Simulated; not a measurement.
# Structures of ZnSe3: which is lowest?

Plane-wave DFT with scalar-relativistic PAW potentials, cutoff 420 eV, Γ-centred meshes chosen by cell and gap, Gaussian smearing with energies taken to zero width. Every cell was relaxed (cell and atoms) in a run of its own, within the symmetry of its start. Functional: PBE.

Relaxed structures (starts from databases or built by putting these elements on another compound's sites):
A. P6_3/mmc, 8 atoms in the computed cell, a = 7.393 Å, c = 3.585 Å; sites (symmetry × multiplicity) Zn -6m2 × 2, Se mm2 × 6; start: built
B. Pm-3m, 4 atoms in the computed cell, a = 4.327 Å; sites (symmetry × multiplicity) Zn m-3m × 1, Se 4/mm.m × 3; start: built
C. P6/mmm, 4 atoms in the computed cell, a = 4.894 Å, c = 4.830 Å; sites (symmetry × multiplicity) Zn 6/mmm × 1, Se -6m2 × 2 + 6/mmm × 1; start: built
D. R-3c, 8 atoms in the computed cell, a = 6.594 Å, c = 13.401 Å; sites (symmetry × multiplicity) Zn -3. × 6, Se .2 × 18; start: built

Task: Rank them by energy. Could pressure change the order?

Result:
| structure | group | E − E(lowest) (meV/atom) | V (Å³/atom) | gap on mesh (eV) |
| --- | --- | --- | --- | --- |
| D | R-3c | 0.0 | 21.03 | 0.00 |
| A | P6_3/mmc | 7.5 | 21.21 | 0.00 |
| C | P6/mmm | 274 | 25.05 | 0.00 |
| B | Pm-3m | 349 | 20.26 | 0.00 |

D is lowest, 7 meV/atom under A. B is denser by 0.77 Å³/atom, so pressure favours it: ΔE/ΔV, with ΔE in eV and 1 eV/Å³ = 160.2 GPa, gives about 72 GPa for equal enthalpy if both cells were rigid; at such pressures compression changes ΔV much, so this is a scale only. Other structures may lie lower than all of these, and vibrations aren't counted.

Spin polarisation was left out, and a magnetic state may lie lower.

Cost: 4 timed runs behind this (PBE cell relaxation; inputs of 4 to 8 atoms) took 29 s to 2.3 min of wall time each, on one thread of AMD EPYC 9R45 (Zen 5) or Arm Neoverse V2. Launch command: `dft run input.yaml --threads 1 --pin off --max-ram 2560MiB --backend cpu --events-out ev --progress --plain --runs-dir out`. The hosts were shared with other jobs. The program was a development build.
